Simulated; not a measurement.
An input:

```yaml
crystal:
  lattice:
    - [7.6447111312, 0.0, 0.0]
    - [0.0, 7.6447111312, 0.0]
    - [0.0, 0.0, 7.6447111312]
  atoms:
    - { symbol: "N", position: [0.0415490733, 0.0415490733, 0.0415490733] }
    - { symbol: "N", position: [0.4584509267, 0.9584509267, 0.5415490733] }
    - { symbol: "N", position: [0.5415490733, 0.4584509267, 0.9584509267] }
    - { symbol: "N", position: [0.9584509267, 0.5415490733, 0.4584509267] }
    - { symbol: "N", position: [0.9584509267, 0.9584509267, 0.9584509267] }
    - { symbol: "N", position: [0.5415490733, 0.0415490733, 0.4584509267] }
    - { symbol: "N", position: [0.4584509267, 0.5415490733, 0.0415490733] }
    - { symbol: "N", position: [0.0415490733, 0.4584509267, 0.5415490733] }
hamiltonian:
  xc: blyp
  pseudopotentials:
    kind: paw
    paw:
      "N": "pseudopotentials/N.paw"
basis:
  ecutwfc: 420
  fft_grid_basis: typed
kpoints:
  mp_grid: { grid: [4, 4, 4], shift: [0, 0, 0] }
magnetization:
  spin_polarized: false
scf:
  occupations: { method: fermi_dirac, width: 0.05 }
```

Output

```
Engine: dft, aarch64-unknown-linux-gnu
Pseudopotentials: kind: paw
Pseudopotential: N, paw, valence charge 5, recommended cutoff 420 eV (normal) 
Functional definition: BLYP
  parameter beta = 0.0042
  parameter a = 0.04918
  parameter b = 0.132
  parameter c = 0.2533
  parameter d = 0.349
  exchange = b88_x(beta = beta)
  correlation = lyp_c(a = a, b = b, c = c, d = d)
Crystal: 8 atoms, lattice volume = 446.769 Å³
Basis set: ecut = 420 eV, 8733 PW (Γ), exchange–correlation on 108×108×108 points (8 copies of the dense FFT grid, shifted against one another)
Bands: 28, of which v1, the nominal top of the filled ones, is band 20 counted from 1 (19 counted from 0)
Symmetry: 24 space group operations
Space group: Pa-3 (ITA 205), of the structure as read, at distance tolerance 7.6e-5 Å
k-points: 11 of 64
Non-local potential: N, projectors of the file, l = 0: 2, l = 1: 2, l = 2: 1
PAW form: soft (Blöchl's): semilocal exchange-correlation on the pseudo side does not see the compensation charge
PAW frozen core: N, regenerated for the run's functional, and the local potential with it (the file was generated under x = pbe(κ = 0.804, μ = 0.2195149727645171), c = pbe(β = 0.06672455060314922))
PAW one-centre angular grid: N, 110 points (default); XC on 64 Gauss nodes
Initial density: superposition of atomic densities (neutral atoms: chi_scale 0, normalization atom), corrected by the library's trained network
Initial wavefunctions: pseudopotential atomic-orbital guess
Functional: x = b88, c = lyp
SCF iter   1: F=—  HF=-3084.303685 eV  |F-HF|=—  |Δ(HF+E_count)|=         —  Δρ=4.69e-3  dr2=6.69e-2  ethr=1.77e-3  ⟨swp⟩=4.2  Hψ=1282  notcnv=0
SCF iter   2: F=—  HF=-3084.314287 eV  |F-HF|=—  |Δ(HF+E_count)|=   1.06e-2  Δρ=2.37e-3  dr2=1.66e-2  ethr=1.67e-4  ⟨swp⟩=3.0  Hψ=662  notcnv=0
SCF iter   3: F=—  HF=-3084.302828 eV  |F-HF|=—  |Δ(HF+E_count)|=   1.15e-2  Δρ=2.14e-4  dr2=1.01e-4  ethr=4.14e-5  ⟨swp⟩=2.2  Hψ=572  notcnv=0
SCF iter   4: F=—  HF=-3084.302799 eV  |F-HF|=—  |Δ(HF+E_count)|=   2.94e-5  Δρ=4.61e-5  dr2=3.13e-6  ethr=2.52e-7  ⟨swp⟩=2.0  Hψ=484  notcnv=0
SCF iter   5: F=—  HF=-3084.302855 eV  |F-HF|=—  |Δ(HF+E_count)|=   5.56e-5  Δρ=9.48e-6  dr2=1.89e-7  ethr=7.84e-9  ⟨swp⟩=2.0  Hψ=484  notcnv=0
SCF iter   6: F=-3084.302854 eV  HF=-3084.302854 eV  |F-HF|=1.07e-9  |Δ(HF+E_count)|=   2.72e-8  Δρ=7.83e-7  dr2=1.56e-9  ethr=2.50e-10  ⟨swp⟩=2.4  Hψ=583  notcnv=0
SCF 1 converged in 6 iterations: F = -3084.302854 eV  dr2 = 1.56e-9
SCF converged after 6 iterations
Free energy (F): -3084.302854 eV
Harris-Foulkes:  -3084.302854 eV  (|F-HF|=1.07e-9)
Internal energy: -3084.302854 eV  (E = F + TS)
E sigma→0 (E₀):  -3084.302854 eV
Fermi energy:    -4.317271 eV
--- Per-component energies (eV) ---
  E_band       = -524.221751
  E_kinetic    = 1001.700564
  E_local      = -4010.212872  (includes V_loc(G=0)·N_el)
  E_nonlocal   = 390.047846
  E_hartree    = 1412.674020
  E_xc         = -454.351049
  E_vxc        = -573.592745  (∫ρ·V_xc dr)
  E_paw        = -1037.260256  (= ΣΔE_a)
  E_vpaw       = -157.515158  (= ΣTr[D̂ρ^β])
  E_aug_tail   = 0.000703  (compensation charges beyond the density's cutoff)
  E_ewald      = -386.920564
  E_core_change = 0.018752  (= ΣΔE_core)
  E_smearing   = -0.000000  (= −TS)
  E_closure    = -0.000000  (closes the sum)
  Σ components = -3084.302854   (vs F -3084.302854, Δ=0.00e0)
```

Launched by

```sh
dft run input.yaml --threads 4 --pin off --max-ram 8192MiB --backend cpu --events-out ev --progress --plain --runs-dir out
```

On 4 threads of Arm Neoverse V1 (shared host) this took about 1.6 s of wall time and 6 s of CPU time, with 0.7 GiB at the peak.
